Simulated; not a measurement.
All numbers below come from DFT PBE, scalar-relativistic, plane waves, PAW. All cells share a 420 eV cutoff and Γ-centred k meshes spaced at most about 0.3 Å⁻¹ (2π included). No spin polarisation in the final relaxations.

All energies are static (0 K, no zero-point motion). All come from trial cells, and lower structures may exist.

**Question.** Order these relaxed structures of Al₅BN₆ by energy, lowest first, with the energy over the lowest of them.
1.

```
CELL_PARAMETERS angstrom
3.23877 0.00000 0.00000
-1.61939 2.80486 0.00000
0.00000 0.00000 12.49924
ATOMIC_POSITIONS crystal
Al 0.33333 0.66667 0.84480
Al 0.33333 0.66667 0.15520
Al 0.33333 0.66667 0.50000
Al 0.66667 0.33333 0.32861
Al 0.66667 0.33333 0.67139
B 0.66667 0.33333 0.00000
N 0.33333 0.66667 0.00000
N 0.33333 0.66667 0.32838
N 0.33333 0.66667 0.67162
N 0.66667 0.33333 0.84583
N 0.66667 0.33333 0.15417
N 0.66667 0.33333 0.50000
```

2.

```
CELL_PARAMETERS angstrom
2.85279 0.00000 0.00000
0.00000 2.85279 0.00000
0.00000 0.00000 11.83843
ATOMIC_POSITIONS crystal
Al 0.00000 0.00000 0.84553
Al 0.00000 0.00000 0.15447
Al 0.50000 0.50000 0.32649
Al 0.00000 0.00000 0.50000
Al 0.50000 0.50000 0.67351
B 0.50000 0.50000 0.00000
N 0.00000 0.00000 0.00000
N 0.50000 0.50000 0.15069
N 0.00000 0.00000 0.32714
N 0.50000 0.50000 0.50000
N 0.00000 0.00000 0.67286
N 0.50000 0.50000 0.84931
```

3.

```
CELL_PARAMETERS angstrom
3.05319 0.00000 0.00000
-1.52659 2.64414 0.00000
0.00000 0.00000 27.40878
ATOMIC_POSITIONS crystal
Al 0.66667 0.33333 0.00000
Al 0.66667 0.33333 0.32961
Al 0.66667 0.33333 0.67039
Al 0.33333 0.66667 0.83517
Al 0.33333 0.66667 0.16483
B 0.33333 0.66667 0.50000
N 0.00000 0.00000 0.00000
N 0.00000 0.00000 0.32969
N 0.00000 0.00000 0.67031
N 0.00000 0.00000 0.83517
N 0.00000 0.00000 0.16483
N 0.00000 0.00000 0.50000
```

**Answer.** 1 (0 meV/atom), 2 (99 meV/atom), 3 (285 meV/atom). Forms: 1 P-6m2; 2 Al and B ordered on rock salt sites, P4/mmm; 3 P-6m2. Counting B or N atoms around Al (for each partner element, those within 1.25 times its shortest distance or 1.15 times the sum of covalent radii, where it is the nearest in units of that sum or under 1.3; a plus sign parts groups by distance over the sum of covalent radii; a slash parts the counts of unlike sites): cell 1 has Al 3+2/5; cell 2 has Al 6; cell 3 has Al 3.

Weakly bound directions are ill-defined at this level, which has no dispersion term (P-6m2 at 18.4 Å³/atom), and this can change margins and order among such cells. Cells relaxed within their symmetry can be saddle points. Some types were kept out of the candidates beforehand, so the set may lack a known form.

Time and hardware: 3 of the runs behind this (PBE cell relaxation; inputs of 12 atoms) took 28 s to 2 min of wall time each, on one thread of Intel Xeon Platinum 8259CL (Skylake/Cascade Lake). Launch command: `dft run input.yaml --threads 1 --pin off --max-ram 2560MiB --backend cpu --events-out ev --progress --plain --runs-dir out`. The hosts were shared, so the times are rough. The program was a development build.
